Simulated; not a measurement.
# Si(111) with Br: bands and core levels

What would XPS and angle-resolved spectra of Si(111) with Br look like?

Main program and level: unnamed code; DFT, PBE, plane-wave PAW, default files, scalar-relativistic.

## Step 1: The starting structure

The cell holds 32 atoms: 4 Br, 24 Si and 4 H. Cell: a = 7.679 Å, b = 7.679 Å, c = 24.774 Å, α = 90.0°, β = 90.0°, γ = 60.0°. It derives from Si. How the cell was made: terminated face; group: Br; share of top atoms: 1; rest: H; oxygen in back bonds: 0; lower face: H. Regions: ad, 4 atoms (4 Br); L1, 4 atoms (4 Si); L2, 4 atoms (4 Si); L3, 4 atoms (4 Si); mid, 4 atoms (4 Si); rest, 12 atoms (8 Si and 4 H). Vacuum lies along c.

## Step 2: Relaxation

Levels and vacuum steps follow bond lengths, so the atoms are relaxed first. 12 atoms are held to stand for the bulk. A dipole correction cancels the field between unlike faces.

Contents of input.yaml:

```yaml
crystal:
  lattice:
    - [7.6791796437, 0.0, 0.0]
    - [3.8395898218, 6.6503646517, 0.0]
    - [0.0, 0.0, 24.7737769138]
  atoms:
    - { symbol: Br, position: [0.0, 0.0, 0.717443165] }
    - { symbol: Br, position: [0.5, 0.0, 0.717443165] }
    - { symbol: Br, position: [0.0, 0.5, 0.717443165] }
    - { symbol: Br, position: [0.5, 0.5, 0.717443165] }
    - { symbol: Si, position: [0.0, 0.0, 0.626217672] }
    - { symbol: Si, position: [0.5, 0.0, 0.626217672] }
    - { symbol: Si, position: [0.0, 0.5, 0.626217672] }
    - { symbol: Si, position: [0.5, 0.5, 0.626217672] }
    - { symbol: Si, position: [0.833333333, 0.333333333, 0.594581277] }
    - { symbol: Si, position: [0.333333333, 0.333333333, 0.594581277] }
    - { symbol: Si, position: [0.833333333, 0.833333333, 0.594581277] }
    - { symbol: Si, position: [0.333333333, 0.833333333, 0.594581277] }
    - { symbol: Si, position: [0.833333333, 0.333333333, 0.499672093] }
    - { symbol: Si, position: [0.333333333, 0.333333333, 0.499672093] }
    - { symbol: Si, position: [0.833333333, 0.833333333, 0.499672093] }
    - { symbol: Si, position: [0.333333333, 0.833333333, 0.499672093] }
    - { symbol: Si, position: [0.166666667, 0.166666667, 0.468035698] }
    - { symbol: Si, position: [0.666666667, 0.166666667, 0.468035698] }
    - { symbol: Si, position: [0.166666667, 0.666666667, 0.468035698] }
    - { symbol: Si, position: [0.666666667, 0.666666667, 0.468035698] }
    - { symbol: Si, position: [0.166666667, 0.166666667, 0.373126513] }
    - { symbol: Si, position: [0.666666667, 0.166666667, 0.373126513] }
    - { symbol: Si, position: [0.166666667, 0.666666667, 0.373126513] }
    - { symbol: Si, position: [0.666666667, 0.666666667, 0.373126513] }
    - { symbol: Si, position: [0.0, 0.0, 0.341490118] }
    - { symbol: Si, position: [0.5, 0.0, 0.341490118] }
    - { symbol: Si, position: [0.0, 0.5, 0.341490118] }
    - { symbol: Si, position: [0.5, 0.5, 0.341490118] }
    - { symbol: H, position: [0.0, 0.0, 0.282556835] }
    - { symbol: H, position: [0.5, 0.0, 0.282556835] }
    - { symbol: H, position: [0.0, 0.5, 0.282556835] }
    - { symbol: H, position: [0.5, 0.5, 0.282556835] }
kpoints:
  mp_grid: { grid: [3, 3, 1] }
scf:
  occupations: { method: fermi_dirac, width: 0.02 }
  n_extra_bands: 23
hamiltonian:
  xc: pbe
  pseudopotentials: { kind: paw }
output:
  forces: true
  write_potential: true
  volumetric_format: []
efield:
  axis: 3
  dipole_correction: true
relax:
  f_tol: 0.03
  max_steps: 70
  constraints: [{ sites: [20, 21, 22, 23, 24, 25, 26, 27, 28, 29, 30, 31] }]
```

Run with:

```sh
> dft run input.yaml --threads 4 --pin off --max-ram 8192MiB --backend cpu --events-out ev --progress --plain --runs-dir out
```

Numbers of over 12 decimals in the logs are rounded to 6 here.

The program printed:

```text
scf.n_extra_bands = 23 over 64 filled bands (N_el = 128.0): the run solves 87 bands
Engine: dft, x86_64-unknown-linux-gnu
Pseudopotentials: kind: paw
Pseudopotential: Br, paw, valence charge 7, recommended cutoff 420 eV (normal), Br.paw
Pseudopotential: Si, paw, valence charge 4, recommended cutoff 420 eV (normal), Si.paw
Pseudopotential: H, paw, valence charge 1, recommended cutoff 420 eV (normal), H.paw
Functional definition: PBE
  parameter kappa = 0.804
  parameter beta = 0.066725
  exchange = pbe_x(kappa = kappa, mu = beta*pi^2/3)
  correlation = pbe_c(beta = beta)
Crystal: 32 atoms, lattice volume = 1265.181 Å³
Basis set: ecut = 420 eV, 24701 PW (Γ), exchange–correlation on 108×108×360 points (8 copies of the dense FFT grid, shifted against one another)
Bands: 87, of which v1, the nominal top of the filled ones, is band 64 counted from 1 (63 counted from 0)
Symmetry: 24 space group operations
Space group: P3m1 (ITA 156), of the structure as read, at distance tolerance 1.1e-4 Å
k-points: 3 of 9 (time reversal used)
Non-local potential: Br, projectors of the file, l = 0: 2, l = 1: 2, l = 2: 2
Non-local potential: Si, projectors of the file, l = 0: 2, l = 1: 2, l = 2: 2
Non-local potential: H, projectors of the file, l = 0: 2, l = 1: 1
PAW form: soft (Blöchl's): semilocal exchange-correlation on the pseudo side does not see the compensation charge
PAW one-centre angular grid: Br, 110 points (default); XC on 64 Gauss nodes
PAW one-centre angular grid: Si, 110 points (default); XC on 64 Gauss nodes
PAW one-centre angular grid: H, 110 points (default); XC on 64 Gauss nodes
Initial density: superposition of atomic densities (neutral atoms: chi_scale 0, normalization atom), corrected by the library's trained network
Initial wavefunctions: pseudopotential atomic-orbital guess
Functional: x = pbe(κ = 0.804, μ = 0.219515), c = pbe(β = 0.066725)
SCF iter   1: F=—  HF=-26458.490527 eV  |F-HF|=—  |Δ(HF+E_count)|=         —  Δρ=1.82e-3  dr2=4.26e-1  ethr=1.77e-3  p=-0.398 e·Å  D=-5.70e-2 V/Å  ΔV_dip=1.41 eV  dr2_dipole=5.72e-2  V_vac-E_F(+/−)=5.02/3.61 eV  ⟨swp⟩=9.3  Hψ=1551  notcnv=0  defer=6
efield: sawtooth ramp at fractional position 0.9500 (placed from the atoms, in the widest stretch of the axis that holds none; the zero of the levels goes with the place), width 0.1000; the density the first Hamiltonian is built on has a dipole p = -0.398 e·Å; the dipole correction subtracts the counter field D = -5.70e-2 V/Å, which shifts the + side's vacuum level by +1.41 eV against the − side's; the planar-averaged density in the ramp window peaks in size at 5.1e-5 e/Å³
preconditioner: auto → Resta (q_TF=auto, 1.862 Å⁻¹)  ε∞=3.1  [insulator: Δε(μ)=0.934 eV  Ē_g=8.081 eV  σ=0.020 eV  W_gap=1.00  n_scr=134 (ndim 8)  ℏωp=11.8 eV  f_vac=0.462  D(μ)=0.00/eV (n_scr^D=0)  ε∞_Penn≈3.1  vacuum switching on, ρ_ref=4.7e-3 e/Å³]
SCF iter   2: F=—  HF=-26458.435968 eV  |F-HF|=—  |Δ(HF+E_count)|=   5.46e-2  Δρ=7.87e-4  dr2=6.01e-2  ethr=3.33e-4  p=-0.238 e·Å  D=-3.41e-2 V/Å  ΔV_dip=0.84 eV  dr2_dipole=1.33e-2  V_vac-E_F(+/−)=5.01/4.17 eV  ⟨swp⟩=3.0  Hψ=383  notcnv=0  defer=40
SCF iter   3: F=—  HF=-26458.430228 eV  |F-HF|=—  |Δ(HF+E_count)|=   5.74e-3  Δρ=3.87e-4  dr2=3.06e-3  ethr=4.70e-5  p=-0.285 e·Å  D=-4.07e-2 V/Å  ΔV_dip=1.01 eV  dr2_dipole=1.35e-3  V_vac-E_F(+/−)=5.03/4.02 eV  ⟨swp⟩=3.0  Hψ=381  notcnv=0  defer=40
SCF iter   4: F=—  HF=-26458.430761 eV  |F-HF|=—  |Δ(HF+E_count)|=   5.33e-4  Δρ=2.16e-4  dr2=1.46e-3  ethr=2.39e-6  p=-0.258 e·Å  D=-3.69e-2 V/Å  ΔV_dip=0.91 eV  dr2_dipole=8.69e-5  V_vac-E_F(+/−)=4.97/4.06 eV  ⟨swp⟩=2.0  Hψ=453  notcnv=0  defer=40
SCF iter   5: F=—  HF=-26458.431267 eV  |F-HF|=—  |Δ(HF+E_count)|=   5.06e-4  Δρ=6.07e-5  dr2=1.09e-4  ethr=1.14e-6  p=-0.253 e·Å  D=-3.62e-2 V/Å  ΔV_dip=0.90 eV  dr2_dipole=1.80e-5  V_vac-E_F(+/−)=4.96/4.07 eV  ⟨swp⟩=2.3  Hψ=355  notcnv=0  defer=40
SCF iter   6: F=-26458.431320 eV  HF=-26458.431316 eV  |F-HF|=4.10e-6  |Δ(HF+E_count)|=   4.85e-5  Δρ=2.38e-5  dr2=1.12e-5  ethr=1.76e-8  p=-0.248 e·Å  D=-3.55e-2 V/Å  ΔV_dip=0.88 eV  dr2_dipole=3.00e-7  V_vac-E_F(+/−)=4.95/4.08 eV  ⟨swp⟩=11.0  Hψ=2520  notcnv=0
SCF 1 converged in 6 iterations: F = -26458.431320 eV  dr2 = 1.12e-5
  greatest PAW one-centre occupation: 0.918 electrons in one spin orbital (limit 2), on the Br atom at site 3 (counted from 0), in its partial waves of l = 0
relax step   1: F+E_penalty+E_count = -26458.43131981 eV  Δ(F+E_penalty+E_count) = +0.000e0 eV  max|allowed force component| = 2.608e-1 eV/Å  Δτ_max = 0.0000 Å  (6 SCF iters, dr2 threshold 2.25e-5 eV, accepted)
Initial density: handed on by an earlier stage of this run
Initial wavefunctions: those handed on with the density
iter 1 solved again at ethr=1.83e-5 eV; its pass at ethr=3.10e-3 eV (dr2=2.35e-2 eV) is discarded
SCF iter   1: F=—  HF=-26458.457762 eV  |F-HF|=—  |Δ(HF+E_count)|=         —  Δρ=1.63e-3  dr2=2.85e-2  ethr=1.83e-5  p=-0.248 e·Å  D=-3.55e-2 V/Å  ΔV_dip=0.88 eV  dr2_dipole=2.28e-4  V_vac-E_F(+/−)=4.93/4.05 eV  ⟨swp⟩=2.0  Hψ=888  notcnv=0  defer=38
efield: sawtooth ramp at fractional position 0.9500 (handed on by an earlier solve), width 0.1000; the density the first Hamiltonian is built on has a dipole p = -0.248 e·Å; the dipole correction subtracts the counter field D = -3.55e-2 V/Å, which shifts the + side's vacuum level by +0.88 eV against the − side's; the planar-averaged density in the ramp window peaks in size at 1.6e-6 e/Å³
preconditioner: auto → Resta (q_TF=auto, 1.862 Å⁻¹)  ε∞=3.1  [insulator: Δε(μ)=0.972 eV  Ē_g=8.093 eV  σ=0.020 eV  W_gap=1.00  n_scr=134 (ndim 8)  ℏωp=11.8 eV  f_vac=0.461  D(μ)=0.00/eV (n_scr^D=0)  ε∞_Penn≈3.1  vacuum switching on, ρ_ref=4.7e-3 e/Å³]
SCF iter   2: F=—  HF=-26458.453339 eV  |F-HF|=—  |Δ(HF+E_count)|=   4.42e-3  Δρ=8.62e-4  dr2=7.06e-3  ethr=1.83e-5  p=-0.238 e·Å  D=-3.41e-2 V/Å  ΔV_dip=0.84 eV  dr2_dipole=1.04e-4  V_vac-E_F(+/−)=4.89/4.05 eV  ⟨swp⟩=2.7  Hψ=385  notcnv=0  defer=38
SCF iter   3: F=—  HF=-26458.452520 eV  |F-HF|=—  |Δ(HF+E_count)|=   8.19e-4  Δρ=1.75e-4  dr2=9.16e-4  ethr=5.52e-6  p=-0.226 e·Å  D=-3.23e-2 V/Å  ΔV_dip=0.80 eV  dr2_dipole=9.32e-5  V_vac-E_F(+/−)=4.86/4.06 eV  ⟨swp⟩=2.3  Hψ=425  notcnv=0  defer=38
SCF iter   4: F=—  HF=-26458.452283 eV  |F-HF|=—  |Δ(HF+E_count)|=   2.37e-4  Δρ=4.22e-5  dr2=2.11e-4  ethr=7.15e-7  p=-0.231 e·Å  D=-3.31e-2 V/Å  ΔV_dip=0.82 eV  dr2_dipole=1.19e-4  V_vac-E_F(+/−)=4.87/4.05 eV  ⟨swp⟩=2.0  Hψ=333  notcnv=0  defer=38
[...]
SCF iter   3: F=—  HF=-26458.453010 eV  |F-HF|=—  |Δ(HF+E_count)|=   1.67e-4  Δρ=2.37e-5  dr2=1.35e-5  ethr=3.43e-8  p=-0.226 e·Å  D=-3.24e-2 V/Å  ΔV_dip=0.80 eV  dr2_dipole=1.58e-6  V_vac-E_F(+/−)=4.86/4.05 eV  ⟨swp⟩=2.0  Hψ=332  notcnv=0  defer=38
SCF iter   4: F=—  HF=-26458.453010 eV  |F-HF|=—  |Δ(HF+E_count)|=   5.50e-7  Δρ=6.08e-6  dr2=3.56e-6  ethr=1.06e-8  p=-0.227 e·Å  D=-3.25e-2 V/Å  ΔV_dip=0.81 eV  dr2_dipole=2.36e-6  V_vac-E_F(+/−)=4.86/4.05 eV  ⟨swp⟩=2.0  Hψ=366  notcnv=0  defer=38
SCF iter   5: F=—  HF=-26458.453009 eV  |F-HF|=—  |Δ(HF+E_count)|=   4.54e-7  Δρ=2.74e-6  dr2=2.40e-7  ethr=2.78e-9  p=-0.227 e·Å  D=-3.24e-2 V/Å  ΔV_dip=0.80 eV  dr2_dipole=4.69e-8  V_vac-E_F(+/−)=4.86/4.05 eV  ⟨swp⟩=2.0  Hψ=373  notcnv=0  defer=38
SCF iter   6: F=-26458.453009 eV  HF=-26458.453009 eV  |F-HF|=1.42e-8  |Δ(HF+E_count)|=   2.32e-8  Δρ=1.25e-6  dr2=2.69e-8  ethr=7.81e-11  p=-0.227 e·Å  D=-3.24e-2 V/Å  ΔV_dip=0.80 eV  dr2_dipole=9.88e-12  V_vac-E_F(+/−)=4.86/4.05 eV  ⟨swp⟩=9.3  Hψ=1794  notcnv=0
SCF 3 converged in 6 iterations: F = -26458.453009 eV  dr2 = 2.69e-8
relax step   3: F+E_penalty+E_count = -26458.45300949 eV  Δ(F+E_penalty+E_count) = -7.492e-4 eV  max|allowed force component| = 1.025e-2 eV/Å  Δτ_max = 0.0032 Å  (6 SCF iters, accepted)
NSCF: frozen V_eff on 3 k-points
the band table was solved once a step of the walk had ended and its energy, with any forces and stress, was formed, with the checks that follow a solve (1619 applications of the Hamiltonian). They found nothing against the state; the energy, forces and stress were not computed again (output.eigenvalues in the input reference)
WARN: The output density's exchange-correlation potential varies sharply where the density is thin. Do not read a vacuum level from v_tot or v_xc, or from such a field of the output density. On a cell that repeats whose density bears no net charge and no dipole along the vacuum's axis use v_es (v_loc + v_h of the components); under efield.dipole_correction with no amplitude use v_es + v_field, which holds any externa [...]
SCF converged after 6 iterations
Free energy (F): -26458.453009 eV
Harris-Foulkes:  -26458.453009 eV  (|F-HF|=1.42e-8)
Internal energy: -26458.453009 eV  (E = F + TS)
E sigma→0 (E₀):  -26458.453009 eV
Fermi energy:    0.640687 eV
Dipole field:    D = -0.032426 V/Å  (p = -0.226718 e·Å, saw-weighted, corrected)
Work function:   Φ+ = 4.8579 eV   Φ− = 4.0546 eV
Levels:          The Fermi level and band energies are counted from a zero that moves with the ramp; work functions are not
--- Per-component energies (eV) ---
  E_band       = -660.200403
  E_kinetic    = 1557.015387
  E_local      = -32946.853835  (includes V_loc(G=0)·N_el)
  E_nonlocal   = 911.026779
  E_hartree    = 15751.873011
  E_xc         = -2415.566625
  E_vxc        = -1578.427000  (∫ρ·V_xc dr)
  E_paw        = -21296.805136  (= ΣΔE_a)
  E_vpaw       = -109.742218  (= ΣTr[D̂ρ^β])
  E_aug_tail   = -0.004929  (compensation charges beyond the density's cutoff)
  E_efield     = 0.003676  (sawtooth field / dipole correction)
  E_vefield    = 3.029979  (∫n·V_field dr)
  E_ewald      = 11980.858661
  E_smearing   = -0.000000  (= −TS)
  E_closure    = 0.000000  (closes the sum)
  Σ components = -26458.453009   (vs F -26458.453009, Δ=0.00e0)
--- Forces (eV/Å), atoms counted from 1 ---
  atom   1  Br     0.00000000     0.00000000    -0.00128321
  atom   2  Br     0.00000000     0.00000000    -0.00128321
  atom   3  Br     0.00000000     0.00000000    -0.00128321
  atom   4  Br     0.00000000     0.00000000    -0.00128321
  atom   5  Si    -0.00000000    -0.00000000     0.00159359
  atom   6  Si    -0.00000000    -0.00000000     0.00159359
  atom   7  Si    -0.00000000    -0.00000000     0.00159359
  atom   8  Si    -0.00000000    -0.00000000     0.00159359
  atom   9  Si     0.00000000     0.00000000     0.00475295
  atom  10  Si     0.00000000     0.00000000     0.00475295
  atom  11  Si     0.00000000     0.00000000     0.00475295
  atom  12  Si     0.00000000     0.00000000     0.00475295
  atom  13  Si    -0.00000000    -0.00000000    -0.01025353
  atom  14  Si    -0.00000000    -0.00000000    -0.01025353
  atom  15  Si    -0.00000000    -0.00000000    -0.01025353
  atom  16  Si    -0.00000000    -0.00000000    -0.01025353
  atom  17  Si     0.00000000     0.00000000     0.00997267
  atom  18  Si     0.00000000     0.00000000     0.00997267
  atom  19  Si     0.00000000     0.00000000     0.00997267
  atom  20  Si     0.00000000     0.00000000     0.00997267
  atom  21  Si    -0.00000000    -0.00000000    -0.08098553
  atom  22  Si    -0.00000000    -0.00000000    -0.08098553
  atom  23  Si    -0.00000000    -0.00000000    -0.08098553
  atom  24  Si    -0.00000000    -0.00000000    -0.08098553
  atom  25  Si     0.00000000     0.00000000     0.85135581
  atom  26  Si     0.00000000     0.00000000     0.85135581
  atom  27  Si     0.00000000     0.00000000     0.85135581
  atom  28  Si     0.00000000     0.00000000     0.85135581
  atom  29  H     -0.00000000     0.00000000    -0.77517551
  atom  30  H     -0.00000000     0.00000000    -0.77517551
  atom  31  H     -0.00000000     0.00000000    -0.77517551
  atom  32  H     -0.00000000     0.00000000    -0.77517551
  max |Σ_I F_I| component: 9.10e-5 eV/Å
--- Band table (eV) ---
  k-point 0: bands = [... 60 lower, -0.2795, -0.2795, 0.1545, 0.1545, 1.1350, 1.1350, 1.1350, 1.6411, ... 19 higher]
  k-point 1: bands = [... 60 lower, -0.9948, -0.7033, -0.6854, -0.1874, 1.2729, 1.8536, 1.9461, 1.9461, ... 19 higher]
  k-point 2: bands = [... 60 lower, -1.3483, -0.9499, -0.9499, -0.9499, 2.0790, 2.4147, 2.4147, 2.4147, ... 19 higher]
--- Relaxed structure (3 steps of the walk, 3 accepted, 0 SCFs on fresh bases) ---
  F+E_penalty+E_count = -26458.45300949 eV   max|allowed force component| = 1.025e-2 eV/Å
  atoms:
    - { symbol: Br, position: [3.2172240019393186e-19, -1.937790198732628e-19, 0.718196] }
    - { symbol: Br, position: [0.500000, -1.937790198937893e-19, 0.718196] }
    - { symbol: Br, position: [-2.7755575615628914e-17, 0.500000, 0.718196] }
    - { symbol: Br, position: [0.500000, 0.500000, 0.718196] }
    - { symbol: Si, position: [6.406872764321178e-19, -3.858971349133556e-19, 0.627718] }
    - { symbol: Si, position: [0.500000, -3.858971350306835e-19, 0.627718] }
    - { symbol: Si, position: [-2.7755575615628914e-17, 0.500000, 0.627718] }
    - { symbol: Si, position: [0.500000, 0.500000, 0.627718] }
    - { symbol: Si, position: [0.833333, 0.333333, 0.596256] }
    - { symbol: Si, position: [0.333333, 0.333333, 0.596256] }
    - { symbol: Si, position: [0.833333, 0.833333, 0.596256] }
    - { symbol: Si, position: [0.333333, 0.833333, 0.596256] }
    - { symbol: Si, position: [0.833333, 0.333333, 0.500697] }
    - { symbol: Si, position: [0.333333, 0.333333, 0.500697] }
    - { symbol: Si, position: [0.833333, 0.833333, 0.500697] }
    - { symbol: Si, position: [0.333333, 0.833333, 0.500697] }
    - { symbol: Si, position: [0.166667, 0.166667, 0.468397] }
    - { symbol: Si, position: [0.666667, 0.166667, 0.468397] }
    - { symbol: Si, position: [0.166667, 0.666667, 0.468397] }
    - { symbol: Si, position: [0.666667, 0.666667, 0.468397] }
    - { symbol: Si, position: [0.166667, 0.166667, 0.373127] }
    - { symbol: Si, position: [0.666667, 0.166667, 0.373127] }
    - { symbol: Si, position: [0.166667, 0.666667, 0.373127] }
    - { symbol: Si, position: [0.666667, 0.666667, 0.373127] }
    - { symbol: Si, position: [0.0, 0.0, 0.341490118] }
    - { symbol: Si, position: [0.500000, 0.0, 0.341490118] }
    - { symbol: Si, position: [-2.7755575615628914e-17, 0.500000, 0.341490118] }
    - { symbol: Si, position: [0.500000, 0.500000, 0.341490118] }
    - { symbol: H, position: [0.0, 0.0, 0.282557] }
    - { symbol: H, position: [0.500000, 0.0, 0.282557] }
    - { symbol: H, position: [-2.7755575615628914e-17, 0.500000, 0.282557] }
    - { symbol: H, position: [0.500000, 0.500000, 0.282557] }
```

Run time: 21 s. Hardware: 4 threads of Intel Xeon at 2.80GHz (Skylake/Cascade Lake), shared host; peak memory 1.9 GiB.

Step by step:

```csv
step,energy less that of the first step (eV),largest force component (eV/Å)
1,0.0000,0.2608
2,-0.0209,0.0611
3,-0.0217,0.0103
```

Forces are held to the 24 operations that the run works with; a distortion that breaks them can't arise in this run.

The atoms that moved most (Å):

```csv
atom,dx,dy,dz,length
Si12,0.000,0.000,0.041,0.041
Si11,0.000,0.000,0.041,0.041
Si10,0.000,0.000,0.041,0.041
Si9,0.000,0.000,0.041,0.041
Si8,0.000,0.000,0.037,0.037
Si7,0.000,0.000,0.037,0.037
Si6,0.000,0.000,0.037,0.037
Si5,0.000,0.000,0.037,0.037
```

Numbers from this step:

```yaml
free_energy: -26458.4530 eV
fermi_energy: 0.6407 eV
symmetry_operations: 24
gap_on_the_k_mesh: 0.9805 eV
ionisation_potential_upper_face: 5.344 eV
upper_vacuum_level_less_the_lowest_empty_level_kohn_sham_affinity: 4.364 eV
ionisation_potential_lower_face: 4.541 eV
```

The relaxation ends 0.7 meV an atom lower, with a largest force component of 0.010 eV/Å on the free atoms.

[end of part 1 of 4]

[Logs are printed without paths, hosts, clocks, repeated set-up lines and the standing remarks that a program may print on its own settings, such as how far it seeks lower states.]

[Hosts, paths, dates, database ids (printed as entryN), source tags and the programs' standing remarks are cut or masked in the printed files.]

[Maps of the electrostatic potential energy from the program leave out the sawtooth potential of an applied field or a dipole correction, so their vacuum need not be flat; work functions include it.]
